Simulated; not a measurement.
Input

```yaml
crystal:
  lattice:
    - [2.1906937427, 0.0, 0.0]
    - [0.0, 2.1906937427, 0.0]
    - [0.0, 0.0, 2.1906937427]
  atoms:
    - { symbol: Be, position: [0.0, 0.0, 0.0] }
hamiltonian:
  xc: blyp
  pseudopotentials:
    kind: paw
    paw:
      Be: "pseudopotentials/Be.paw"
basis:
  ecutwfc: 420
  fft_grid_basis: typed
kpoints:
  mp_grid: { grid: [23, 23, 23], shift: [0, 0, 0] }
magnetization:
  spin_polarized: false
scf:
  occupations: { method: fermi_dirac, width: 0.1 }
```

Output

```
Engine: dft, aarch64-unknown-linux-gnu
Pseudopotentials: kind: paw
Pseudopotential: Be, paw, valence charge 2, recommended cutoff 420 eV (normal) 
Functional definition: BLYP
  parameter beta = 0.0042
  parameter a = 0.04918
  parameter b = 0.132
  parameter c = 0.2533
  parameter d = 0.349
  exchange = b88_x(beta = beta)
  correlation = lyp_c(a = a, b = b, c = c, d = d)
Crystal: 1 atoms, lattice volume = 10.513 Å³
Basis set: ecut = 420 eV, 203 PW (Γ), exchange–correlation on 30×30×30 points (8 copies of the dense FFT grid, shifted against one another)
Bands: 5, of which v1, the nominal top of the filled ones, is band 1 counted from 1 (0 counted from 0)
Symmetry: 48 space group operations
Space group: Pm-3m (ITA 221), of the structure as read, at distance tolerance 2.2e-5 Å
k-points: 364 of 12167
Non-local potential: Be, projectors of the file, l = 0: 2, l = 1: 2, l = 2: 1
PAW form: soft (Blöchl's): semilocal exchange-correlation on the pseudo side does not see the compensation charge
PAW frozen core: Be, regenerated for the run's functional, and the local potential with it (the file was generated under x = pbe(κ = 0.804, μ = 0.2195149727645171), c = pbe(β = 0.06672455060314922))
PAW one-centre angular grid: Be, 110 points (default); XC on 64 Gauss nodes
Initial density: superposition of atomic densities (neutral atoms: chi_scale 0, normalization atom), corrected by the library's trained network
Initial wavefunctions: pseudopotential atomic-orbital guess
Functional: x = b88, c = lyp
SCF iter   1: F=—  HF=-91.928344 eV  |F-HF|=—  |Δ(HF+E_count)|=         —  Δρ=5.20e-3  dr2=3.04e-3  ethr=1.77e-3  ⟨swp⟩=5.0  Hψ=17749  notcnv=0
SCF iter   2: F=—  HF=-91.928356 eV  |F-HF|=—  |Δ(HF+E_count)|=   1.10e-5  Δρ=2.60e-3  dr2=7.57e-4  ethr=1.52e-4  ⟨swp⟩=1.0  Hψ=4732  notcnv=0
SCF iter   3: F=—  HF=-91.928421 eV  |F-HF|=—  |Δ(HF+E_count)|=   6.51e-5  Δρ=9.37e-5  dr2=5.20e-7  ethr=3.79e-5  ⟨swp⟩=1.6  Hψ=2481  notcnv=0
SCF iter   4: F=—  HF=-91.928394 eV  |F-HF|=—  |Δ(HF+E_count)|=   2.63e-5  Δρ=9.84e-6  dr2=5.76e-9  ethr=2.60e-8  ⟨swp⟩=1.9  Hψ=2586  notcnv=0
iter 5 did not close the SCF: its close was put off for the readings that it lacked (scf_convergence_deferred on its scf_iter line)
SCF iter   5: F=-91.928394 eV  HF=-91.928394 eV  |F-HF|=1.43e-11  |Δ(HF+E_count)|=   1.19e-8  Δρ=2.40e-7  dr2=2.04e-12  ethr=2.88e-10  ⟨swp⟩=1.9  Hψ=2598  notcnv=0
SCF iter   6: F=-91.928394 eV  HF=-91.928394 eV  |F-HF|=2.56e-13  |Δ(HF+E_count)|=  1.41e-11  Δρ=3.12e-8  dr2=3.60e-14  ethr=1.00e-12  ⟨swp⟩=1.0  Hψ=5173  notcnv=0
SCF 1 converged in 6 iterations: F = -91.928394 eV  dr2 = 3.60e-14
SCF converged after 6 iterations
Free energy (F): -91.928394 eV
Harris-Foulkes:  -91.928394 eV  (|F-HF|=2.56e-13)
Internal energy: -91.916341 eV  (E = F + TS)
E sigma→0 (E₀):  -91.922368 eV
Entropy (-TS):   -0.012053 eV (-12.053 meV/atom)
Fermi energy:    5.812648 eV
--- Per-component energies (eV) ---
  E_band       = 4.019156
  E_kinetic    = 18.096759
  E_local      = 0.037563  (includes V_loc(G=0)·N_el)
  E_nonlocal   = 5.522194
  E_hartree    = 0.098315
  E_xc         = -17.724151
  E_vxc        = -18.162520  (∫ρ·V_xc dr)
  E_paw        = -60.647274  (= ΣΔE_a)
  E_vpaw       = -1.671469  (= ΣTr[D̂ρ^β])
  E_aug_tail   = -0.000001  (compensation charges beyond the density's cutoff)
  E_ewald      = -37.299671
  E_core_change = -0.000075  (= ΣΔE_core)
  E_smearing   = -0.012053  (= −TS)
  E_closure    = 0.000000  (closes the sum)
  Σ components = -91.928394   (vs F -91.928394, Δ=0.00e0)
```

Timing: the run behind this took 0.9 s of wall time on 2 threads (processor not recorded). The program was a development build.
